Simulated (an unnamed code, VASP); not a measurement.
## Bi2H3 in VASP and in the unnamed code

```
Bi H
1.0
     4.63643    0.00000    0.00000
     0.00000    4.63643    0.00000
     0.00000    0.00000    4.63643
Bi H
2 3
Direct
  0.50000 0.50000 0.50000
  0.00000 0.00000 0.00000
  0.00000 0.50000 0.50000
  0.50000 0.00000 0.50000
  0.50000 0.50000 0.00000
```

Alike in both runs: task relaxation of cell and atoms; functional PBE; k mesh 4 × 4 × 4; occupations gaussian, width 0.1 eV; no spin polarisation.

|  | VASP | unnamed code |
| --- | --- | --- |
| version | VASP 6.6.1 | unnamed code |
| potentials or method | VASP PAW PBE potentials, release 64 (Bi_d, H) | scalar-relativistic, plane waves, PAW |
| plane-wave cutoff (eV) | 600 | 420 |
| valence electrons in the cell | 33 | 33 |

|  | VASP | unnamed code | unnamed code less VASP |
| --- | --- | --- | --- |
| gap on the k mesh at the Fermi level, each at its own relaxed structure (eV) | none | none | - |
| relaxed volume (Å³/atom) | 15.98 | 16.09 | +0.103 |
| relaxed cell length with the largest relative difference (Å) | 4.307 | 4.317 | +0.0093 |
| energy change over the relaxation (meV/atom) | -101 | -101 | +0.2 |

A gap of «none» marks a metal or a gap that the smearing closes.

Caveats: the volume moved by over 15 % (VASP); spin-orbit coupling is left out, which moves the levels of the heavy elements.

Cost of the runs:

|  | VASP | unnamed code |
| --- | --- | --- |
| wall time | not given | 7 s |
| run on | 1 core | 1 thread |
| processor | Intel Xeon Platinum 8488C (Sapphire Rapids) | Arm Neoverse V1 |
| launch command | `mpirun -np 1 vasp_std > vasp.out` | `dft run input.yaml --threads 1 --pin off --max-ram 2048MiB --backend cpu --events-out ev --progress --plain --runs-dir out` |

Each time is that of a single run on a shared host, so it is rough. The unnamed code's time covers its whole relaxation, of 5 steps. The unnamed code was a development build.
